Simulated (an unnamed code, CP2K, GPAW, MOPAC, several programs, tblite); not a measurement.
## What each method gives for K2PtBr6 (vacancy-ordered double perovskite)

K2PtBr6 built on the vacancy-ordered double perovskite prototype, relaxed with r2SCAN in the unnamed code, was computed with several methods. It is cubic, Fm-3m (No. 225); conventional cell a = 10.380 Å, 31.07 Å³ an atom. K has 12 Br at 3.67 Å; Pt has 6 Br at 2.48 Å; Br has 1 Pt at 2.48 Å and 4 K at 3.67 Å. The values are computed, spin-unpolarised, and not measurements.

```cif
data_structure
_symmetry_space_group_name_H-M 'P 1'
_symmetry_Int_Tables_number 1
_cell_length_a 7.3400
_cell_length_b 7.3400
_cell_length_c 7.3400
_cell_angle_alpha 60.000
_cell_angle_beta 60.000
_cell_angle_gamma 60.000
_cell_volume 279.63
loop_
_atom_site_label
_atom_site_type_symbol
_atom_site_fract_x
_atom_site_fract_y
_atom_site_fract_z
_atom_site_occupancy
K1 K 0.25000 0.25000 0.25000 1
K2 K 0.75000 0.75000 0.75000 1
Pt1 Pt 0.00000 0.00000 0.00000 1
Br1 Br 0.23922 0.76078 0.76078 1
Br2 Br 0.23922 0.76078 0.23922 1
Br3 Br 0.76078 0.23922 0.76078 1
Br4 Br 0.76078 0.23922 0.23922 1
Br5 Br 0.76078 0.76078 0.23922 1
Br6 Br 0.23922 0.23922 0.76078 1
```

Gaps and times are for a single point on this cell; volume and bulk modulus come from each method's own relaxation or energy curve at fixed shape, which is too stiff where a cell has free coordinates or axes. Times are rough, from shared hosts (Intel Xeon Platinum 8375C CPU @ 2.90GHz), and each method has its own mesh and cell size. A double dagger marks a value from a curve with shape and coordinates held. PM6 (MOPAC), PM7 (MOPAC), GFN1-xTB (tblite), GFN2-xTB (tblite) treat a cluster of cells at its zone centre, which samples few k points: where these miss a band edge, the gap comes out too large for that reason alone. Gaps from k meshes are read at a limited set of points (mesh, symmetry points, PBE's band edges), so each method's own least gap may be somewhat smaller. xTB and the PM methods were fitted mostly to molecules, and can miss a solid's gap by electronvolts. Minimal bases can be far off for gaps. GLLB-SC's gap includes the derivative discontinuity. d marks a direct gap, i an indirect one (no mark: not told apart), a dash a value that wasn't computed or didn't pass its checks.

```json
{"method": "GFN1-xTB (tblite)", "kind": "tight binding", "gap (eV)": "1.55", "own volume (Å³/atom)": "31.72‡", "bulk modulus (GPa)": "34‡", "atoms computed": "36", "processor time": "–"}
{"method": "light PBE (260 eV and a coarse mesh)", "kind": "light plane-wave", "gap (eV)": "1.08 i", "own volume (Å³/atom)": "–", "bulk modulus (GPa)": "–", "atoms computed": "9", "processor time": "2.4 s"}
{"method": "GFN2-xTB (tblite)", "kind": "tight binding", "gap (eV)": "1.25", "own volume (Å³/atom)": "–", "bulk modulus (GPa)": "–", "atoms computed": "36", "processor time": "–"}
{"method": "PBE", "kind": "semilocal", "gap (eV)": "1.10 i", "own volume (Å³/atom)": "32.80", "bulk modulus (GPa)": "32‡", "atoms computed": "9", "processor time": "7.4 s"}
{"method": "PM7 (MOPAC)", "kind": "semi-empirical", "gap (eV)": "7.35", "own volume (Å³/atom)": "29.19‡", "bulk modulus (GPa)": "71‡", "atoms computed": "36", "processor time": "–"}
{"method": "r2SCAN", "kind": "semilocal", "gap (eV)": "1.34 i", "own volume (Å³/atom)": "31.07", "bulk modulus (GPa)": "38‡", "atoms computed": "9", "processor time": "16 s"}
{"method": "PM6 (MOPAC)", "kind": "semi-empirical", "gap (eV)": "5.24", "own volume (Å³/atom)": "–", "bulk modulus (GPa)": "–", "atoms computed": "36", "processor time": "–"}
{"method": "PBE/SZV (CP2K)", "kind": "small basis", "gap (eV)": "0.97 i", "own volume (Å³/atom)": "–", "bulk modulus (GPa)": "–", "atoms computed": "9", "processor time": "–"}
{"method": "PBE/DZVP (CP2K)", "kind": "small basis", "gap (eV)": "1.04 i", "own volume (Å³/atom)": "32.49‡", "bulk modulus (GPa)": "32‡", "atoms computed": "9", "processor time": "–"}
{"method": "GLLB-SC (GPAW)", "kind": "model potential", "gap (eV)": "2.08", "own volume (Å³/atom)": "–", "bulk modulus (GPa)": "–", "atoms computed": "9", "processor time": "–"}
```

Against r2SCAN (1.34 eV) and with closed or daggered gaps left aside, the nearest gap at the points sampled is that of GFN2-xTB (tblite) (-0.09 eV) and the farthest that of PM7 (MOPAC) (+6.01 eV). r2SCAN is only a yardstick of convenience: semilocal gaps usually lie below measured ones, which GLLB-SC and hybrids aim to mend.

Volumes against r2SCAN's: PBE +5.6 %.

Spin-orbit coupling is left out, which matters wherever the heavy atoms make up the band edges.
